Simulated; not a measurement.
**CuS: LAPW beside PAW**

Does the method matter for CuS? The same cell, functional and mesh are run with LAPW, all electrons, PAW on the default files and all-electron PAW on datasets made for the crystal.

Method: DFT PBE, scalar-relativistic.

1 further run of the same task is left out (set aside as unsound or not needed).

### Step 1. The structure to begin with

The structure is hexagonal, space group P6_3mc (No. 186). The conventional cell has a = 3.618 Å, b = 3.618 Å, c = 6.247 Å, α = 90.00°, β = 90.00°, γ = 120.00°. Cu (site symmetry 3m) is surrounded by 4 S at 2.25 to 2.26 Å. S (site symmetry 3m) has 4 Cu at 2.25 to 2.26 Å as nearest neighbours.

Structure file:

```
CELL_PARAMETERS angstrom
3.61781 0.00000 0.00000
-1.80891 3.13312 0.00000
0.00000 0.00000 6.24670
ATOMIC_POSITIONS crystal
Cu 0.33333 0.66667 0.00772
Cu 0.66667 0.33333 0.50772
S 0.33333 0.66667 0.36828
S 0.66667 0.33333 0.86828
```

The cell was relaxed by PAW from a hypothetical start (wurtzite type); it needn't be the stable phase of this composition.

Atoms are numbered in the order of the input: Cu1, Cu2, S3, S4.

### Step 2. LAPW, all electrons

File input.yaml:

```yaml
crystal:
  lattice:
    - [3.6178118851, 0.0, 0.0]
    - [-1.8089059426, 3.1331169986, 0.0]
    - [0.0, 0.0, 6.2466994801]
  atoms:
    - { symbol: Cu, position: [0.3333333333, 0.6666666667, 0.0077162177] }
    - { symbol: Cu, position: [0.6666666667, 0.3333333333, 0.5077162177] }
    - { symbol: S, position: [0.3333333333, 0.6666666667, 0.3682837823] }
    - { symbol: S, position: [0.6666666667, 0.3333333333, 0.8682837823] }
kpoints:
  mp_grid: { grid: [10, 10, 6] }
  band_path:
    path:
      - [0.0, 0.0, 0.0]
      - [0.5, 0.0, 0.0]
      - [0.3333333333, 0.3333333333, 0.0]
      - [0.0, 0.0, 0.0]
      - [0.0, 0.0, 0.5]
      - [0.5, 0.0, 0.5]
      - [0.3333333333, 0.3333333333, 0.5]
      - [0.0, 0.0, 0.5]
      - [0.5, 0.0, 0.5]
    npoints: 8
scf:
  occupations: { method: fermi_dirac, width: 0.03 }
hamiltonian:
  xc: pbe
  pseudopotentials: { kind: all_electron, lapw: { basis_error: 0.001 } }
output:
  forces: true
  stress: true
  eigenvalues: true
  fatbands: true
  populations: true
  dos: { projected: true, de: 0.2, e_range: [-14, 8] }
```

What it wrote:

```text
Cu: projections on atomic orbitals take those of the free atom 1s2 2s2 2p6 3s2 3p6 3d10 4s1, of charge +0.00 (hamiltonian.pseudopotentials.projection_atoms)
S: projections on atomic orbitals take those of the free atom 1s2 2s2 2p6 3s2 3p4, of charge +0.00 (hamiltonian.pseudopotentials.projection_atoms)
LAPW: plane waves up to 9.016 Å⁻¹, error target 1.0e-3 eV per atom; small_component_spin mean_spin; S in spheres of 1.001 Å, 14 of its electrons in bands, Dirac shells []; Cu in spheres of 1.251 Å, 19 of its electrons in bands, Dirac shells []
Engine: dft
Pseudopotentials: kind: all_electron
Pseudopotential: Cu, LAPW, valence charge 19, Koelling and Harmon's equation, gaussian nucleus
Pseudopotential: S, LAPW, valence charge 14, Koelling and Harmon's equation, gaussian nucleus
Functional definition: PBE
  parameter kappa = 0.804
  parameter beta = 0.06672455060314922
  exchange = pbe_x(kappa = kappa, mu = beta*pi^2/3)
  correlation = pbe_c(beta = beta)
Crystal: 4 atoms, lattice volume = 70.807 Å³
Basis set: ecut = 309.7077529008515 eV, 893 PW (Γ), exchange–correlation at level 2
Bands: 40, of which v1, the nominal top of the filled ones, is band 33 counted from 1 (32 counted from 0)
Symmetry: 12 space group operations
Space group: P63mc (ITA 186), of the structure as read, at distance tolerance 4.1e-5 Å
k-points: 56 of 600 (time reversal used)
Non-local potential: Cu, projectors of the file, none
Non-local potential: S, projectors of the file, none
Initial density: superposition of atomic densities (chi_scale 0.1, normalization cell, long waves kept (reshape's long-wave potential 0.00 eV rms))
Initial wavefunctions: plane waves of lowest kinetic energy (no species holds an atomic orbital)
Functional: x = pbe(κ = 0.804, μ = 0.2195149727645171), c = pbe(β = 0.06672455060314922)
iter 1 solved again at ethr=7.28e-3 eV; its pass at ethr=1.00e-1 eV (dr2=4.80e0 eV) is discarded
SCF iter   1: F=—  HF=-111798.258826 eV  |F-HF|=—  |Δ(HF+E_count)|=         —  Δρ=6.91e-2  dr2=4.81e0  ethr=7.28e-3  ⟨swp⟩=2.0  Hψ=15286  notcnv=0
preconditioner: auto → LDOS  [metal: Δε(μ)=0.043 eV  Ē_g=9.001 eV  σ=0.030 eV  W_gap=0.33  n_scr=22 (ndim 8)  ℏωp=25.7 eV  f_vac=0.071  D(μ)=4.23/eV (n_scr^D=36)  β→1.0]
SCF iter   2: F=—  HF=-111795.234307 eV  |F-HF|=—  |Δ(HF+E_count)|=    3.02e0  Δρ=3.76e-2  dr2=1.51e0  ethr=7.28e-3  ⟨swp⟩=2.0  Hψ=6497  notcnv=0
SCF iter   3: F=—  HF=-111794.888235 eV  |F-HF|=—  |Δ(HF+E_count)|=   3.46e-1  Δρ=1.49e-2  dr2=2.32e-1  ethr=2.29e-3  ⟨swp⟩=3.0  Hψ=6714  notcnv=0
iter 4 solved again at ethr=1.05e-5 eV; its pass at ethr=3.51e-4 eV (dr2=6.94e-3 eV) is discarded
SCF iter   4: F=—  HF=-111794.641791 eV  |F-HF|=—  |Δ(HF+E_count)|=         —  Δρ=3.43e-3  dr2=6.92e-3  ethr=1.05e-5  ⟨swp⟩=2.0  Hψ=11139  notcnv=0
the basis was enlarged: its passes take 473.1 KiB over the memory plan, 1 of 1 planned eigensolver slots
SCF iter   5: F=—  HF=-111794.645059 eV  |F-HF|=—  |Δ(HF+E_count)|=   3.27e-3  Δρ=5.59e-4  dr2=1.42e-4  ethr=1.05e-5  ⟨swp⟩=2.0  Hψ=6449  notcnv=0
SCF iter   6: F=—  HF=-111794.645181 eV  |F-HF|=—  |Δ(HF+E_count)|=   1.22e-4  Δρ=1.20e-4  dr2=9.05e-6  ethr=2.15e-7  ⟨swp⟩=3.0  Hψ=6628  notcnv=0
SCF iter   7: F=—  HF=-111794.645182 eV  |F-HF|=—  |Δ(HF+E_count)|=   1.10e-6  Δρ=2.96e-5  dr2=5.56e-7  ethr=1.37e-8  ⟨swp⟩=3.0  Hψ=6678  notcnv=0
SCF iter   8: F=-111794.645182 eV  HF=-111794.645182 eV  |F-HF|=9.17e-9  |Δ(HF+E_count)|=   2.47e-7  Δρ=4.92e-6  dr2=1.52e-8  ethr=8.42e-10  ⟨swp⟩=3.0  Hψ=6611  notcnv=0
SCF 1 converged in 8 iterations: F = -111794.645182 eV  dr2 = 1.52e-8
NSCF: frozen V_eff on 65 k-points
SCF converged after 8 iterations
Free energy (F): -111794.645182 eV
Harris-Foulkes:  -111794.645182 eV  (|F-HF|=9.17e-9)
Internal energy: -111794.635047 eV  (E = F + TS)
E sigma→0 (E₀):  -111794.640115 eV
Entropy (-TS):   -0.010135 eV (-2.534 meV/atom)
Fermi energy:    8.462628 eV
--- Per-component energies (eV) ---
  E_band       = -3486.951491
  E_kinetic    = 113436.750358
  E_xc         = -5075.308333
  E_electrostatic = -220156.077072  (all electrons and nuclei)
  E_smearing   = -0.010135  (= −TS)
  E_closure    = 0.000000  (closes the sum)
  E_atoms      = -111778.229796  (free atoms, spherical and without spin; not in F)
  Σ components = -111794.645182   (vs F -111794.645182, Δ=0.00e0)
  Basis errors (estimates in eV, not in F): energy 4.5e-4 per atom: plane waves 4.1e-4 (2.4e-4 summed), levels above the bands 3.7e-117, relativity 6.8e-8, radial functions 4.3e-5, core shells 7.9e-11; eigenvalues (radial functions only) 9.8e-7; not estimated: angular momenta, meshes, grids; target (lapw.basis_error) 1.0e-3; muffin-tin radii S 1.001 Å, Cu 1.251 Å
--- Forces (eV/Å), atoms counted from 1 ---
  atom   1  Cu    -0.00000000     0.00000000     0.00004881
  atom   2  Cu     0.00000000    -0.00000000     0.00004881
  atom   3  S      0.00000000    -0.00000000    -0.00005909
  atom   4  S      0.00000000     0.00000000    -0.00005909
  max |Σ_I F_I| component: 2.06e-5 eV/Å
--- Stress (GPa, compression-positive) ---
        0.017756       0.000000      -0.000000
        0.000000       0.017756       0.000000
       -0.000000       0.000000       0.034610
  P = ⅓ Tr σ = 0.0234 GPa (0.234 kbar)
--- Band table (eV; the first three rows and the last of 56) ---
  k-point 0: bands = ["-197.0205", "-197.0205", "-141.8117", "-141.8117", "-141.8117", "-141.8117", "-141.7837", "-141.7837", "-103.9352", "-103.9351", "-61.3142", "-61.3142", "-61.3141", "-61.3141", "-61.2895", "-61.2889", "-5.2483", "-4.2965", "2.8845", "4.2886", "4.5132", "4.5132", "4.7022", "4.7022", "5.9063", "5.9063", "6.0682", "6.0682", "6.1152", "8.6781", "8.6781", "9.5349", "9.7364", "9.7364", "11.8301", "13.3706", "15.4261", "15.9800", "15.9800", "17.2164"]
  k-point 1: bands = ["-197.0205", "-197.0205", "-141.8117", "-141.8117", "-141.8117", "-141.8117", "-141.7837", "-141.7837", "-103.9352", "-103.9351", "-61.3142", "-61.3142", "-61.3141", "-61.3141", "-61.2895", "-61.2889", "-5.1944", "-4.3732", "3.0005", "4.2110", "4.5222", "4.5222", "4.6852", "4.6852", "5.9202", "5.9202", "6.0613", "6.0613", "6.2475", "8.7429", "8.7429", "9.0342", "9.6582", "9.6582", "12.3378", "13.3976", "15.3550", "16.0153", "16.0153", "17.0644"]
  k-point 2: bands = ["-197.0205", "-197.0205", "-141.8117", "-141.8117", "-141.8117", "-141.8117", "-141.7837", "-141.7837", "-103.9352", "-103.9351", "-61.3141", "-61.3141", "-61.3141", "-61.3141", "-61.2894", "-61.2890", "-5.0414", "-4.5707", "3.2978", "3.9904", "4.5491", "4.5491", "4.6424", "4.6424", "5.9563", "5.9563", "6.0388", "6.0388", "6.6446", "8.1378", "8.9238", "8.9238", "9.4508", "9.4508", "13.1306", "13.4640", "15.3899", "16.1430", "16.1430", "16.7277"]
  k-point 55: bands = ["-197.0205", "-197.0205", "-141.8117", "-141.8117", "-141.8117", "-141.8117", "-141.7837", "-141.7837", "-103.9351", "-103.9351", "-61.3148", "-61.3148", "-61.3146", "-61.3146", "-61.2891", "-61.2891", "-3.8966", "-3.8966", "3.3974", "3.3974", "4.0907", "4.0907", "4.9029", "4.9029", "5.8790", "5.8790", "6.1561", "6.1561", "6.4046", "6.4046", "6.9550", "6.9550", "7.8880", "7.8880", "13.9737", "13.9737", "15.2989", "15.2989", "17.0406", "17.0406"]
--- Löwdin populations: 4 sites ---
  site symbol       q [e]
     0     Cu     28.1939
     1     Cu     28.1939
     2      S     16.6219
     3      S     16.6219
  spilling = 0.004094 (of n_electrons = 90.000000)
```

It took 2.4 min on 1 thread, shared host.

Read from it: pressure 0.02 GPa; no gap.

Levels at the path's labelled points, in eV from the Fermi level:

```tsv
point	band 30	band 31	band 32	band 33	band 34	band 35	band 36
Γ	0.22	0.22	1.07	1.27	1.27	3.37	4.91
M	-2.06	-1.83	-1.32	-0.60	0.30	4.98	5.30
K	-1.79	-1.79	-1.10	-1.10	-0.77	4.55	7.25
Γ	0.22	0.22	1.07	1.27	1.27	3.37	4.91
A	-1.17	0.72	0.72	0.72	0.72	5.01	5.01
L	-2.23	-0.76	-0.76	-0.52	-0.52	4.46	4.46
H	-2.04	-1.56	-1.56	-0.57	-0.57	5.57	5.57
A	-1.17	0.72	0.72	0.72	0.72	5.01	5.01
L	-2.23	-0.76	-0.76	-0.52	-0.52	4.46	4.46
```

States per cell, counted by energy window (eV from the Fermi level, on a grid of 0.20 eV):

```tsv
from	to	total	Cu 3d	S 3p
-10	-9	0.00	0.00	0.00
-9	-8	0.00	0.00	0.00
-8	-7	0.00	0.00	0.00
-7	-6	0.00	0.00	0.00
-6	-5	1.33	0.17	0.92
-5	-4	4.00	1.16	2.40
-4	-3	6.67	3.70	2.87
-3	-2	8.87	8.59	0.13
-2	-1	4.61	3.33	0.99
-1	0	4.19	1.91	2.06
0	1	2.18	0.79	1.31
1	2	0.15	0.05	0.10
2	3	0.00	0.00	0.00
3	4	0.01	0.00	0.00
4	5	0.74	0.01	0.07
```

### Step 3. PAW on the default files

Edit input.yaml of step 2 so:

```diff
@@ -28,3 +28,3 @@
   xc: pbe
-  pseudopotentials: { kind: all_electron, lapw: { basis_error: 0.001 } }
+  pseudopotentials: { kind: paw }
 output:
@@ -33,4 +33,5 @@
   eigenvalues: true
-  fatbands: true
+  efg: { contact_densities: true }
   populations: true
+  bader: true
   dos: { projected: true, de: 0.2, e_range: [-14, 8] }
```

What it wrote (excerpt; [...] marks lines left out):

```text
[...]
Pseudopotentials: kind: paw
Pseudopotential: Cu, paw, valence charge 19, recommended cutoff 420 eV (normal)
Pseudopotential: S, paw, valence charge 6, recommended cutoff 420 eV (normal)
[... 1 set-up line as earlier in the session ...]
[...]
Crystal: 4 atoms, lattice volume = 70.807 Å³
Basis set: ecut = 420 eV, 1377 PW (Γ), exchange–correlation on 50×50×90 points (8 copies of the dense FFT grid, shifted against one another)
Bands: 30, of which v1, the nominal top of the filled ones, is band 25 counted from 1 (24 counted from 0)
[... 2 set-up lines as earlier in the session ...]
k-points: 56 of 600 (time reversal used)
[...]
SCF iter   1: F=—  HF=-15055.188029 eV  |F-HF|=—  |Δ(HF+E_count)|=         —  Δρ=2.19e-3  dr2=2.54e-3  ethr=1.77e-3  ⟨swp⟩=5.8  Hψ=7019  notcnv=0
[...]
  atom   2  Cu V_zz =    -2.117475   η = 0.0000   by run symmetry: allowed
            electrostatic potential = -3753.902973 V   contact ρ = 147559.154863 e/Å³
  atom   3  S  V_zz =    -2.960495   η = 0.0000   by run symmetry: allowed
            electrostatic potential = -1633.214798 V   contact ρ = 19767.986335 e/Å³
  atom   4  S  V_zz =    -2.960495   η = 0.0000   by run symmetry: allowed
            electrostatic potential = -1633.214798 V   contact ρ = 19767.986335 e/Å³
--- Band table (eV; the first three rows and the last of 56) ---
[...]
--- Löwdin populations: 4 sites ---
  site symbol       q [e]
     0     Cu     18.2193
     1     Cu     18.2193
     2      S      6.5947
     3      S      6.5947
  spilling = 0.007440 (of n_electrons = 50.000000)
--- Bader charges: 4 sites ---
  site symbol  charge [e]  shift [e]
     0     Cu      0.6004     0.0007
     1     Cu      0.6004     0.0007
     2      S     -0.6004     0.0007
     3      S     -0.6003     0.0007
  estimated error of the sums over rays = 3.7e-4 e
```

It took 54 s on 1 thread, shared host.

This run gives: pressure 0.01 GPa; no gap; Vzz Cu1 -2.12 (η = 0.00), S3 -2.96 (η = 0.00) (10²¹ V/m²).

```tsv
atom	Bader charge (e)	basin volume (Å³)
Cu1	+0.60	13.31
S3	-0.60	22.09
```

### Step 4. All-electron PAW on datasets made for the crystal

Edit input.yaml of step 3 so:

```diff
@@ -28,3 +28,3 @@
   xc: pbe
-  pseudopotentials: { kind: paw }
+  pseudopotentials: { kind: all_electron, datasets: crystal }
 output:
@@ -34,4 +34 @@
   efg: { contact_densities: true }
-  populations: true
-  bader: true
-  dos: { projected: true, de: 0.2, e_range: [-14, 8] }
```

What it wrote (excerpt; [...] marks lines left out):

```text
[...]
[... 1 set-up line as earlier in the session ...]
Pseudopotential: Cu, paw, valence charge 19, recommended cutoff 300 eV (normal), Koelling and Harmon's equation, gaussian nucleus
Pseudopotential: S, paw, valence charge 6, recommended cutoff 300 eV (normal), Koelling and Harmon's equation, gaussian nucleus
[... 1 set-up line as earlier in the session ...]
[...]
Crystal: 4 atoms, lattice volume = 70.807 Å³
Basis set: ecut = 300 eV, 845 PW (Γ), exchange–correlation on 48×48×72 points (8 copies of the dense FFT grid, shifted against one another)
Bands: 21, of which v1, the nominal top of the filled ones, is band 17 counted from 1 (16 counted from 0)
[... 2 set-up lines as earlier in the session ...]
k-points: 56 of 600 (time reversal used)
[...]
--- PAW observables at the nuclei: V_zz in 10²¹ V/m², potentials from the cell's mean, atoms counted from 1 ---
  atom   1  Cu V_zz =    -2.148389   η = 0.0000   by run symmetry: allowed
            electrostatic potential = -3753.766497 V   contact ρ = 147630.850797 e/Å³
  atom   2  Cu V_zz =    -2.148389   η = 0.0000   by run symmetry: allowed
            electrostatic potential = -3753.766497 V   contact ρ = 147630.850797 e/Å³
  atom   3  S  V_zz =    -2.969364   η = 0.0000   by run symmetry: allowed
            electrostatic potential = -1633.158352 V   contact ρ = 19786.074602 e/Å³
  atom   4  S  V_zz =    -2.969364   η = 0.0000   by run symmetry: allowed
            electrostatic potential = -1633.158352 V   contact ρ = 19786.074602 e/Å³
--- Band table (eV; the first three rows and the last of 56) ---
  k-point 0: bands = ["-5.2483", "-4.2965", "2.8844", "4.2884", "4.5131", "4.5131", "4.7022", "4.7022", "5.9061", "5.9061", "6.0680", "6.0680", "6.1150", "8.6780", "8.6780", "9.5348", "9.7363", "9.7363", "11.8300"]
[...]
```

Run time: 83 s. Hardware: 1 thread, shared host.

This run gives: pressure 0.02 GPa; no gap; Vzz Cu1 -2.15 (η = 0.00), S3 -2.97 (η = 0.00) (10²¹ V/m²).

```tsv
atom	contact density (e/Å³)
Cu1	147630.9
S3	19786.07
```

### Step 5. Comparison

| method | pressure (GPa) | Vzz Cu1 (10²¹ V/m²) | Vzz S3 (10²¹ V/m²) | SCF cycles, all passes |
| --- | --- | --- | --- | --- |
| LAPW | 0.02 | – | – | 8 |
| PAW | 0.01 | -2.12 | -2.96 | 8 |
| crystal datasets | 0.02 | -2.15 | -2.97 | 11 |

### Step 6. What came out

| quantity | value |
| --- | --- |
| pressure | LAPW 0.02, PAW 0.01, crystal datasets 0.02 GPa |
| gap (LAPW) | none |
| Bader charges (PAW) | Cu1 +0.60, S3 -0.60 e |

The pressure is within half a GPa of zero, so the volume is close to equilibrium at this level. Bands cross the Fermi level: the crystal is a metal at this level. Within 0.3 eV of the Fermi level the largest projected share is S 3p (59 %). The projection holds only the free atom's occupied shells (Cu 4s, Cu 3d, S 3s, S 3p in this range). The field gradient at S3, the largest by crystal datasets, is -2.96 by PAW and -2.97 by crystal datasets (10²¹ V/m²), within 5 %. PAW lies -0.02 GPa from LAPW in pressure. LAPW took about 2.6 times as long as PAW (2.4 min against 54 s, on a shared host and with the outputs that each input asks for).
